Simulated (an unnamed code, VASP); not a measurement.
**Two plane-wave programs on MgSi2N2**

```xyz
5
Lattice="3.0383 1.7542 2.3812 -3.0383 1.7542 2.3812 0.0000 -3.5083 2.3812" Properties=species:S:1:pos:R:3 pbc="T T T"
Mg    0.0000    0.0000    0.0000
Si    0.0000    0.0000    4.2748
Si    0.0000    0.0000    2.8689
N     0.0000    0.0000    1.7679
N     0.0000    0.0000    5.3758
```

Alike in both runs: task relaxation of cell and atoms; functional PBE; k mesh 6 × 6 × 6; occupations gaussian, width 0.1 eV; no spin polarisation.

|  | VASP | unnamed code |
| --- | --- | --- |
| version | VASP 6.6.1 | unnamed code |
| potentials or method | VASP PAW PBE potentials, release 64 (Mg, Si, N) | scalar-relativistic, plane waves, PAW |
| plane-wave cutoff (eV) | 600 | 420 |
| valence electrons in the cell | 20 | 28 |

|  | VASP | unnamed code | unnamed code less VASP |
| --- | --- | --- | --- |
| gap on the k mesh at the Fermi level, each at its own relaxed structure (eV) | 1.19 | 1.64 | +0.442 |
| relaxed volume (Å³/atom) | 19.34 | 20.72 | +1.380 |
| relaxed cell length with the largest relative difference (Å) | 4.733 | 4.841 | +0.1082 |
| energy change over the relaxation (meV/atom) | -8871 | -9058 | -187.4 |

The two sets of potentials don't hold the same shells in valence.

Caveats: the volume moved by over 15 % (VASP). A k mesh can miss the band edges.

Cost of the runs:

|  | VASP | unnamed code |
| --- | --- | --- |
| wall time | not given | 127 s |
| run on | 1 core | 1 thread |
| processor | Intel Xeon Platinum 8259CL (Skylake/Cascade Lake) | AMD EPYC (Zen 3) |
| launch command | `mpirun -np 1 vasp_std > vasp.out` | `dft run input.yaml --threads 1 --pin off --max-ram 2560MiB --backend cpu --events-out ev --progress --plain --runs-dir out` |

Each time is that of a single run on a shared host, so it is rough. The unnamed code's time covers its whole relaxation, of 20 steps. The unnamed code was a development build.
